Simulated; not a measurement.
# Strain and the gap of RbCl (rocksalt)

RbCl (rocksalt), relaxed with r2SCAN in a PAW code. It is cubic, Fm-3m (No. 225); conventional cell a = 6.612 Å, 36.13 Å³ an atom. Rb is surrounded by 6 Cl at 3.31 Å; Cl is surrounded by 6 Rb at 3.31 Å.

The axes x, y and z are those of this cell:
```
CELL_PARAMETERS angstrom
0.00000 3.30581 3.30581
3.30581 0.00000 3.30581
3.30581 3.30581 0.00000
ATOMIC_POSITIONS crystal
Rb 0.00000 0.00000 0.00000
Cl 0.50000 0.50000 0.50000
```

Unstrained: PBE gives a direct gap of 4.957 eV at Γ. The r2SCAN gap is direct at Γ: 5.556 eV. The HSE06 gap is direct at Γ: 6.250 eV. Meshes: PBE 6×6×6, r2SCAN 6×6×6, HSE06 4×4×4. Strains are changes of length per length, and xy shears are angles. After each strain the atoms were relaxed again with r2SCAN within the symmetry that the strain leaves, so tilts or polar shifts that break it weren't tested; points keep the names that they have in the unstrained zone. The values are computed, spin-unpolarised, and not measurements.

Changes of the least gap in eV (an overlap counts as a negative gap):
```csv
strain,volume change (%),space group,PBE,r2SCAN,HSE06,G0W0@PBE (mesh),"energy rise, r2SCAN (meV/atom)"
"epitaxial +2.0 % in the xy plane, free normal strain -0.44 %",+3.6,I4/mmm,-0.128,-0.131,-0.136,-0.11,3.5
"xy shear, engineering strain (angle) +3.0 %",0.0,Immm,-0.023,-0.022,-0.023,-0.02,0.5
uniaxial -0.5 % along z,-0.5,I4/mmm,+0.012,+0.012,+0.013,+0.01,0.1
isotropic -5.0 % on every length,-14.3,Fm-3m,+0.529,+0.541,+0.566,+0.43,53.4
uniaxial +2.0 % along x,+2.0,I4/mmm,-0.070,-0.071,-0.075,-0.06,1.6
```
Unstrained, G0W0@PBE with 301 empty bands, a screening cutoff of 150 eV and a 4×4×4 mesh gives 7.63 eV on its mesh; the band count follows the volume. G0W0 here is at a finite number of bands, screening cutoff and k mesh, not at the basis limit.

Epitaxial +2.0 % in the xy plane, free normal strain -0.44 %. HSE06: the gap goes from 6.250 to 6.114 eV (-0.136 eV); with r2SCAN the top three valence levels at Γ, degenerate before, become 1+2 from the top over 27 meV. Stress change with r2SCAN, compression positive: xx -0.76, yy -0.76, zz -0.02 GPa.

Xy shear, engineering strain (angle) +3.0 %. HSE06: the gap goes from 6.250 to 6.227 eV (-0.023 eV); with r2SCAN the top three valence levels at Γ, degenerate before, become 1+1+1 from the top over 39 meV. Stress change with r2SCAN, compression positive: xx 0.00, yy 0.00, zz -0.01, xy -0.14 GPa.

Uniaxial -0.5 % along z, other directions held. HSE06: the gap goes from 6.250 to 6.263 eV (+0.013 eV). Stress change with r2SCAN, compression positive: xx +0.03, yy +0.03, zz +0.21 GPa.

Isotropic -5.0 % on every length. HSE06: the gap goes from 6.250 to 6.816 eV (+0.566 eV). Stress change with r2SCAN, compression positive: xx +3.82, yy +3.82, zz +3.82 GPa. For HSE06, dE_g/d ln V = -3.7 eV over this step.

Uniaxial +2.0 % along x, other directions held. HSE06: the gap goes from 6.250 to 6.175 eV (-0.075 eV); with r2SCAN the top three valence levels at Γ, degenerate before, become 2+1 from the top over 22 meV. Stress change with r2SCAN, compression positive: xx -0.70, yy -0.10, zz -0.10 GPa.

The meshes of the hybrids are coarse, so their gaps aren't converged to the digits shown.

The splittings at Γ are without spin-orbit coupling, which regroups them where it is of like size.

Time and hardware: 24 timed runs behind this (inputs of 2 atoms) took 0.51 s to 1.9 min of wall time each (median 5.8 s), on 4 threads of Arm Neoverse V1. Of these: PBE single point (6 runs), 0.51 to 1.2 s each; r2SCAN single point (6 runs), 1.3 to 2.7 s each; HSE06 single point (6 runs), 8.9 to 14 s each. Launch command: `dft run input.yaml --threads 4 --pin off --max-ram 4608MiB --backend cpu --events-out ev --progress --plain --runs-dir out`. Each time covers all that its run computed. The hosts were shared, so the times are rough. The program was a development build.
